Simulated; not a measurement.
The cell below belongs to a search over invented structures; it isn't taken from experiment.

Input and command of a plane-wave DFT calculation:

```yaml
crystal:
  lattice:
    - [2.65815915, -4.22011168, 0.0]
    - [2.65815915, 4.22011168, 0.0]
    - [0.0, 0.0, 2.65815915]
  atoms:
    - { symbol: Al, position: [0.0, 0.0, 0.0] }
    - { symbol: Al, position: [0.0, 0.5, 0.5] }
    - { symbol: Al, position: [0.5, 0.0, 0.5] }
    - { symbol: Cu, position: [0.5, 0.5, 0.0] }
basis:
  ecutwfc: 420
kpoints:
  mp_grid: { grid: [10, 10, 18] }
hamiltonian:
  xc: pbe
scf:
  occupations: { method: gaussian, width: 0.1 }
output:
  forces: true
  stress: true
  eigenvalues: true
relax:
  adjacent_minimum: "off"
  f_tol: 0.01
  max_steps: 80
  cell: { stress_tol: 0.05 }
```

```bash
dft run input.yaml --threads 1 --pin off --max-ram 2560MiB --backend cpu --events-out ev --progress --plain --runs-dir out
```

Processor: Intel(R) Xeon(R) Processor @ 2.50GHz (Skylake/Cascade Lake), 1 thread, on a host shared with other jobs.

**Question.** How long does it run, and how much memory does it take?

**Answer.** About 8.3 min, peak memory 0.59 GiB. It solves 18 bands at 310 k points (after reduction by symmetry) with about 1189 plane waves (on the last cell), in 56 SCF iterations over 9 ionic steps.
